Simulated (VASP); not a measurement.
# PtSe2 in VASP: notebook, part 2 of 2

VASP 6.6.1. Earlier steps stand in the parts before.

## Step 4: Band structure, PBE0

POSCAR

```
PtSe2                                   
1.0
    3.5855193912     -0.0000000000      0.0000000000
   -1.7927596956      3.1051508782      0.0000000000
    0.0000000000      0.0000000000     21.1145639800
  Pt              Se            
     1     2
Direct
     0.0000000000000000    0.0000000000000000    0.5000000000000000
     0.3333333300000021    0.6666666699999979    0.5706010946793301
     0.3333333300000021    0.6666666699999979    0.4293989053206699
```

INCAR.step1

```
SYSTEM = PtSe2
  PREC = Accurate
  ENCUT = 520
  EDIFF = 1E-5
  ISMEAR = 0
  SIGMA = 0.03
  LREAL = .FALSE.
  LASPH = .TRUE.
  NELM = 80
  ALGO = Normal
  ISIF = 2
  LWAVE = .TRUE.
  LCHARG = .FALSE.
  LMAXMIX = 4
  LDIPOL = .TRUE.
  IDIPOL = 3
  DIPOL = 0.5 0.5 0.500
  NBANDS = 18
  LVHAR = .TRUE.
  LVACPOTAV = .TRUE.
  KPAR = 4
  GGA = PE
```

INCAR.step2

```
SYSTEM = PtSe2
  PREC = Accurate
  ENCUT = 520
  EDIFF = 1E-6
  ISMEAR = 0
  SIGMA = 0.03
  LREAL = .FALSE.
  LASPH = .TRUE.
  NELM = 80
  ALGO = Normal
  ISIF = 2
  LWAVE = .FALSE.
  LCHARG = .FALSE.
  LMAXMIX = 4
  LDIPOL = .TRUE.
  IDIPOL = 3
  DIPOL = 0.5 0.5 0.500
  GGA = PE
  LHFCALC = .TRUE.
  AEXX = 0.25
  PRECFOCK = Fast
  HFRCUT = -1
  NBANDS = 18
  LVHAR = .TRUE.
  LVACPOTAV = .TRUE.
  KPAR = 4
  ISTART = 1
```

KPOINTS

```
Automatic mesh
0
G
  9 9 1
  0 0 0
```

KPOINTS_OPT

```
explicit points
3
Reciprocal
 0.0000000000  0.0000000000  0.0000000000 1
 0.5000000000  0.0000000000  0.0000000000 1
 0.3333333300  0.3333333300  0.0000000000 1
```

Potentials or basis: VASP PAW PBE potentials, release 64 (Pt, Se).

Command:

```bash
cat potpaw_PBE.64/Pt/POTCAR potpaw_PBE.64/Se/POTCAR > POTCAR
cp INCAR.step1 INCAR
mpirun -np 4 vasp_std > vasp.out
cp INCAR.step2 INCAR
mpirun -np 4 vasp_std > vasp.out
```

OUTCAR:

```text
SYSTEM = PtSe2
   PREC = Accurate
   ENCUT = 520
   EDIFF = 1E-6
   ISMEAR = 0
   LREAL = .FALSE.
   LASPH = .TRUE.
   NELM = 80
   ISIF = 2
   GGA = PE
   LHFCALC = .TRUE.
   AEXX = 0.25
   PRECFOCK = Fast
   ISTART = 1

 ion  position               nearest neighbor table
   1  0.000  0.000  0.500-   2 2.55   3 2.55   2 2.55   3 2.55   2 2.55   3 2.55
   2  0.333  0.667  0.571-   1 2.55   1 2.55   1 2.55
   3  0.333  0.667  0.429-   1 2.55   1 2.55   1 2.55

  LATTYP: Found a hexagonal cell.
 ALAT       =     3.5855193912
 C/A-ratio  =     5.8888438958

  Lattice vectors:

 A1 = (   3.5855193912,   0.0000000000,   0.0000000000)
 A2 = (  -1.7927596956,   3.1051508782,   0.0000000000)
 A3 = (   0.0000000000,   0.0000000000,  21.1145639800)

Analysis of symmetry for initial positions (statically):
=====================================================================
 Subroutine PRICEL returns:
 Original cell was already a primitive cell.

 Routine SETGRP: Setting up the symmetry group for a
 hexagonal supercell.

 Subroutine GETGRP returns: Found 12 space group operations
 (whereof 12 operations were pure point group operations)
 out of a pool of 24 trial point group operations.

The static configuration has the point symmetry D_3h.

Analysis of symmetry for dynamics (positions and initial velocities):
=====================================================================
 Subroutine PRICEL returns:
 Original cell was already a primitive cell.

 Routine SETGRP: Setting up the symmetry group for a
 hexagonal supercell.

 Subroutine GETGRP returns: Found 12 space group operations
 (whereof 12 operations were pure point group operations)
 out of a pool of 24 trial point group operations.

The dynamic configuration has the point symmetry D_3h.

 Subroutine INISYM returns: Found 12 space group operations
 (whereof 12 operations are pure point group operations),
 and found     1 'primitive' translations

----------------------------------------------------------------------------------------

                                     Primitive cell

  volume of cell :     235.0807

  direct lattice vectors                    reciprocal lattice vectors
     3.585519391  0.000000000  0.000000000     0.278899621  0.161022771  0.000000000
    -1.792759696  3.105150878  0.000000000     0.000000000  0.322045543  0.000000000
     0.000000000  0.000000000 21.114563980     0.000000000  0.000000000  0.047360675

  length of vectors
     3.585519391  3.585519391 21.114563980     0.322045543  0.322045543  0.047360675

  position of ions in fractional coordinates (direct lattice)
     0.000000000  0.000000000  0.500000000
     0.333333330  0.666666670  0.570601095
     0.333333330  0.666666670  0.429398905

  ion indices of the primitive-cell ions
   primitive index   ion index
                 1           1
                 2           2
                 3           3

----------------------------------------------------------------------------------------

 KPOINTS: Automatic mesh

Automatic generation of k-mesh.
 Grid dimensions read from file:
 generate k-points for:    9    9    1

 Generating k-lattice:

[... 31 lines left out ...]
   number of dos      NEDOS =    301   number of ions     NIONS =      3
   total plane-waves  NPLWV = 125440
   dimension x,y,z NGX =    28 NGY =   28 NGZ =  160
   dimension x,y,z NGXF=    56 NGYF=   56 NGZF=  320
   ions per type =               1   2
   NGX,Y,Z   is equivalent  to a cutoff of  12.98, 12.98, 12.60 a.u.
   NGXF,Y,Z  is equivalent  to a cutoff of  25.96, 25.96, 25.20 a.u.
 SYSTEM =  PtSe2
   PREC   = accura    normal or accurate (medium, high low for compatibility)
   ISTART =      1    job   : 0-new  1-cont  2-samecut
   ICHARG =      0    charge: 1-file 2-atom 10-const
   ISPIN  =      1    spin polarized calculation?
   LNONCOLLINEAR =      F non collinear calculations
   LSORBIT =      F    spin-orbit coupling
   LASPH  =      T    aspherical Exc in radial PAW
   ENCUT  =  520.0 eV  38.22 Ry    6.18 a.u.   6.67  6.67 39.26*2*pi/ulx,y,z
   NELM   =     80;   NELMIN=  2; NELMDL=  0     # of ELM steps
   EDIFF  = 0.1E-05   stopping-criterion for ELM
   LREAL  =      F    real-space projection
   EDIFFG = 0.1E-04   stopping-criterion for IOM
   NSW    =      0    number of steps for IOM
   IBRION =     -1    ionic relax: 0-MD 1-quasi-New 2-CG
   NFREE  =      0    steps in history (QN), initial steepest desc. (CG)
   ISIF   =      2    stress and relaxation
   ISYM   =      3    0-nonsym 1-usesym 2-fastsym
   POTIM  = 0.5000    time-step for ionic-motion
   TEBEG  =    0.0;   TEEND  =   0.0 temperature during run
   PSTRESS=    0.0 pullay stress
   NELECT =      22.0000    total number of electrons
   NUPDOWN=      -1.0000    fix difference up-down
   EMIN   =  10.00;   EMAX   =-10.00  energy-range for DOS
   EFERMI =   0.00;   METHOD = LEGACY
   ISMEAR =     0;   SIGMA  =   0.03  broadening in eV -4-tet -1-fermi 0-gaus
   EFERMI_NEDOS =   21; number of points for ismear=-14 and -15
   IALGO  =     38    algorithm
   IMIX   =      1    mixing-type and parameters
     AMIX     =   0.40;   BMIX     =  1.00
     AMIX_MAG =   1.60;   BMIX_MAG =  1.00
  volume/ion in A,a.u.               =      78.36       528.80
  Fermi-wavevector in a.u.,A,eV,Ry     =   0.743265  1.404566  7.516432  0.552442
  Thomas-Fermi vector in A             =   1.838339
   LORBIT       =      0    0 simple, 1 ext, 2 COOP (PROOUT), +10 PAW based schemes
   GGA     = PE    functional components
   LHFCALC =     T    Hartree Fock is set to
   PRECFOCK=fast      Normal, Fast or Accurate (Low or Medium for compatibility)
   ENCUT4O =  -1.0   cutoff for four orbital integrals eV
   NKREDX  =     1    reduce k-point grid by
   NKREDY  =     1    reduce k-point grid by
   NKREDZ  =     1    reduce k-point grid by
   AEXX    =    0.2500 exact exchange contribution
   HFSCREEN=    0.0000 screening length (either q_TF or 0.3 A-1)
   HFSCREENC=   0.0000 screening length for correlation (either q_TF or 0.3 A-1)
   ENCUTFOCK=  -1.0 apply spherical cutoff to Coloumb kernel
   IVDW    =     0    specifies the selected vdW correction
   LEPSILON=     F    determine dielectric tensor
   LRPA    =     F    only Hartree local field effects (RPA)
 non-spin polarized calculation
 Gauss-broadening in eV      SIGMA  =   0.03
  energy-cutoff  :      520.00
  volume of cell :      235.08
 maximum number of plane-waves:      6369
 NGX is ok and might be reduce to    28
  NGX = 16; NGY = 16; NGZ = 96

 number of electron      22.0000001 magnetization

 dipolmoment           0.000000      0.000000     -0.000000 electrons x Angstroem

 Free energy of the ion-electron system (eV)
  ---------------------------------------------------
  ext. energy  EPLUGINS =         0.00000000
  ---------------------------------------------------
  free energy    TOTEN  =       -17.10938882 eV

  energy without entropy =      -17.10824614  energy(sigma->0) =      -17.10881748

 E-fermi :  -1.9314     XC(G=0):  -2.8062

 val. band max:       -2.0542131192   @ k =   0.2222   0.0000   0.0000
 cond. band min:      -1.9223064647   @ k =   0.1111   0.0000   0.0000
 fundamental gap:      0.1319066545
 Fermi energy:        -1.9314435703

 k-point     1 :       0.0000    0.0000    0.0000
  band No.  band energies     occupation
      1     -19.2266      2.00000
      2     -17.4920      2.00000
      3      -9.8658      2.00000
      4      -8.3089      2.00000
      5      -8.3089      2.00000
      6      -7.3482      2.00000
[... 229 lines left out ...]
      5      -8.1856      2.00000
      6      -7.9495      2.00000
[... 10 lines left out ...]
     17       7.1692      0.00000
     18       7.2116      0.00000

------------------------ aborting loop because EDIFF is reached ----------------------------------------

  FORCE on cell =-STRESS in cart. coord.  units (eV):
  Direction    XX          YY          ZZ          XY          YZ          ZX
  --------------------------------------------------------------------------------------
  -------------------------------------------------------------------------------------
  Total       -0.6138860     -0.6138860     -1.4184419      0.0000000      0.0000000      0.0000000
  in kB       -4.1839010     -4.1839010     -9.6673008      0.0000000      0.0000000      0.0000000
  external PRESSURE =      -6.0117009 kB  Pullay stress =       0.0000000 kB

 VOLUME and BASIS-vectors are now :
 -----------------------------------------------------------------------------
  energy-cutoff  :      520.00
  volume of cell :      235.08
      direct lattice vectors                 reciprocal lattice vectors
     3.585519391  0.000000000  0.000000000     0.278899621  0.161022771  0.000000000
    -1.792759696  3.105150878  0.000000000     0.000000000  0.322045543  0.000000000
     0.000000000  0.000000000 21.114563980     0.000000000  0.000000000  0.047360675

 POSITION                                       TOTAL-FORCE (eV/Angst)
 -----------------------------------------------------------------------------------
      0.00000      0.00000     10.55728        -0.000000      0.000000      0.000000
     -0.00000      2.07010     12.04799        -0.000000     -0.000000     -0.458736
     -0.00000      2.07010      9.06657         0.000000     -0.000000      0.458736
 -----------------------------------------------------------------------------------
    total drift:                                0.000012     -0.000007     -0.000003

  FREE ENERGIE OF THE ION-ELECTRON SYSTEM (eV)
  ---------------------------------------------------
  free  energy   TOTEN  =       -17.1093888228 eV

  energy  without entropy=      -17.1082461388  energy(sigma->0) =      -17.10881748

 vacuum level on the upper side and lower side of the slab         2.849         2.849
```

Run time: 16 min. Hardware: 4 MPI ranks of AMD EPYC 7R43 (Zen 3), shared host; peak memory 0.43 GiB.

Results:

- Free energy: -17.1094 eV
- Largest force: 0.459 eV/Å
- Band gap along the path: none (metal or under the smearing width)
- Work function of the upper face: 4.78 eV
- Work function of the lower face: 4.78 eV

Forces on the atoms (eV/Å):
```
Pt   0.000  0.000  0.000
Se   0.000  0.000 -0.459
Se   0.000  0.000  0.459
```

Caveat: the PAW data sets were made with another functional, which shifts forces and pressure a little; spin-orbit coupling is left out, which moves the levels of the heavy elements.

## Step 5: Band structure, PBE+D3(BJ)

INCAR

```
SYSTEM = PtSe2
ALGO = Normal
DIPOL = 0.5 0.5 0.500
EDIFF = 1E-6
ENCUT = 520
GGA = PE
IDIPOL = 3
ISIF = 2
ISMEAR = 0
IVDW = 12
LASPH = .True.
LCHARG = .False.
LDIPOL = .True.
LMAXMIX = 4
LREAL = .False.
LVACPOTAV = .True.
LVHAR = .True.
LWAVE = .False.
NBANDS = 18
NELM = 80
PREC = Accurate
SIGMA = 0.03
```

KPOINTS

```
k-points
0
Gamma
  12 12 1
  0 0 0
```

POSCAR

```
PtSe2                                   
1.0
    3.5855193899      0.0000000000      0.0000000000
   -1.7927596949      3.1051508771      0.0000000000
    0.0000000000      0.0000000000     21.1145639800
  Pt              Se            
     1     2
Direct
     0.0000000000000000    0.0000000000000000    0.5000000000000000
     0.3333333300000021    0.6666666699999979    0.5706010946721113
     0.3333333300000021    0.6666666699999979    0.4293989053278885
```

KPOINTS_OPT

```
explicit points
67
Reciprocal
 0.0000000000  0.0000000000  0.0000000000 1
 0.0357142900  0.0000000000  0.0000000000 1
 0.0714285700  0.0000000000  0.0000000000 1
 0.1071428600  0.0000000000  0.0000000000 1
 0.1428571400  0.0000000000  0.0000000000 1
 0.1785714300  0.0000000000  0.0000000000 1
 0.2142857100  0.0000000000  0.0000000000 1
 0.2500000000  0.0000000000  0.0000000000 1
 0.2857142900  0.0000000000  0.0000000000 1
 0.3214285700  0.0000000000  0.0000000000 1
 0.3571428600  0.0000000000  0.0000000000 1
 0.3928571400  0.0000000000  0.0000000000 1
 0.4285714300  0.0000000000  0.0000000000 1
 0.4642857100  0.0000000000  0.0000000000 1
 0.5000000000  0.0000000000  0.0000000000 1
 0.4791666700  0.0416666700  0.0000000000 1
 0.4583333300  0.0833333300  0.0000000000 1
 0.4375000000  0.1250000000  0.0000000000 1
 0.4166666700  0.1666666700  0.0000000000 1
 0.3958333300  0.2083333300  0.0000000000 1
 0.3750000000  0.2500000000  0.0000000000 1
 0.3541666700  0.2916666700  0.0000000000 1
 0.3333333300  0.3333333300  0.0000000000 1
 0.3137254900  0.3137254900  0.0000000000 1
 0.2941176500  0.2941176500  0.0000000000 1
 0.2745098000  0.2745098000  0.0000000000 1
 0.2549019600  0.2549019600  0.0000000000 1
 0.2352941200  0.2352941200  0.0000000000 1
 0.2156862700  0.2156862700  0.0000000000 1
 0.1960784300  0.1960784300  0.0000000000 1
 0.1764705900  0.1764705900  0.0000000000 1
 0.1568627500  0.1568627500  0.0000000000 1
 0.1372549000  0.1372549000  0.0000000000 1
 0.1176470600  0.1176470600  0.0000000000 1
 0.0980392200  0.0980392200  0.0000000000 1
 0.0784313700  0.0784313700  0.0000000000 1
 0.0588235300  0.0588235300  0.0000000000 1
 0.0392156900  0.0392156900  0.0000000000 1
 0.0196078400  0.0196078400  0.0000000000 1
 0.0000000000  0.0000000000  0.0000000000 1
 0.0000000000  0.0000000000  0.0000000000 1
 0.0063360000 -0.0031680000  0.0000000000 1
-0.0063360000  0.0031680000  0.0000000000 1
 0.0184800100 -0.0092400100  0.0000000000 1
-0.0184800100  0.0092400100  0.0000000000 1
 0.0000000000  0.0054871400  0.0000000000 1
 0.0000000000 -0.0054871400  0.0000000000 1
 0.0000000000  0.0160041600  0.0000000000 1
 0.0000000000 -0.0160041600  0.0000000000 1
 0.5000000000  0.0000000000  0.0000000000 1
 0.5063360000 -0.0031680000  0.0000000000 1
 0.4936640000  0.0031680000  0.0000000000 1
 0.5184800100 -0.0092400100  0.0000000000 1
 0.4815199900  0.0092400100  0.0000000000 1
 0.5000000000  0.0054871400  0.0000000000 1
 0.5000000000 -0.0054871400  0.0000000000 1
 0.5000000000  0.0160041600  0.0000000000 1
 0.5000000000 -0.0160041600  0.0000000000 1
 0.3333333300  0.3333333300  0.0000000000 1
 0.3396693300  0.3301653300  0.0000000000 1
 0.3269973300  0.3365013300  0.0000000000 1
 0.3518133400  0.3240933200  0.0000000000 1
 0.3148533200  0.3425733400  0.0000000000 1
 0.3333333300  0.3388204700  0.0000000000 1
 0.3333333300  0.3278461900  0.0000000000 1
 0.3333333300  0.3493374900  0.0000000000 1
 0.3333333300  0.3173291700  0.0000000000 1
```

Command:

```bash
cat potpaw_PBE.64/Pt/POTCAR potpaw_PBE.64/Se/POTCAR > POTCAR
mpirun -np 1 vasp_std > vasp.out
```

It took 3 min on 1 thread of Intel Xeon Platinum 8488C (Sapphire Rapids), shared host; peak memory 0.44 GiB.

Results (log left out):

```yaml
Free_energy: -13.8516 eV
Largest_force: 0.004 eV/Å
Band_gap_along_the_path: none (metal or under the smearing width)
Dispersion_energy_per_atom: -0.309 eV
Work_function_of_the_upper_face: 4.71 eV
Work_function_of_the_lower_face: 4.71 eV
```

Forces on the atoms (eV/Å):
```
Pt   0.000  0.000  0.000
Se   0.000  0.000 -0.004
Se   0.000  0.000  0.004
```

Levels at points of the mesh, in eV from the Fermi level:
```
           k point  band 8  band 9  band 10  band 11  band 12  band 13  band 14  band 15
(0.00, 0.00, 0.00)   -2.59   -1.66     0.67     0.67     0.91     0.91     2.80     4.32
(0.50, 0.00, 0.00)   -2.90   -2.74    -1.97    -1.48     1.08     1.42     3.06     5.84
```

Caveat: spin-orbit coupling is left out, which moves the levels of the heavy elements.

## Step 6: The runs side by side

```tsv
level	k mesh	grid for exact exchange (PRECFOCK)	screening parameter	exchange at q = 0	largest force (eV/Å)	work function (eV)
PBE+D3(BJ)	9 × 9 × 1	-	-	-	0.08	4.76
HSE06	9 × 9 × 1	Fast	0.2 1/A	-	0.52	4.74
PBE0	9 × 9 × 1	Fast	-	truncated	0.46	4.78
PBE+D3(BJ)	12 × 12 × 1	-	-	-	-	4.71
```

Alike in all rows: task band structure; potentials or basis VASP PAW PBE potentials, release 64 (Pt, Se); no spin polarisation; cell as given; cutoff (eV) 520; smearing gaussian 0.03 eV.

Caveats: spin-orbit coupling is left out, which moves the levels of the heavy elements; the PAW data sets were made with another functional, which shifts forces and pressure a little (some runs).

Total energies depend on the potentials used, so only differences within one code and one set of settings carry meaning.
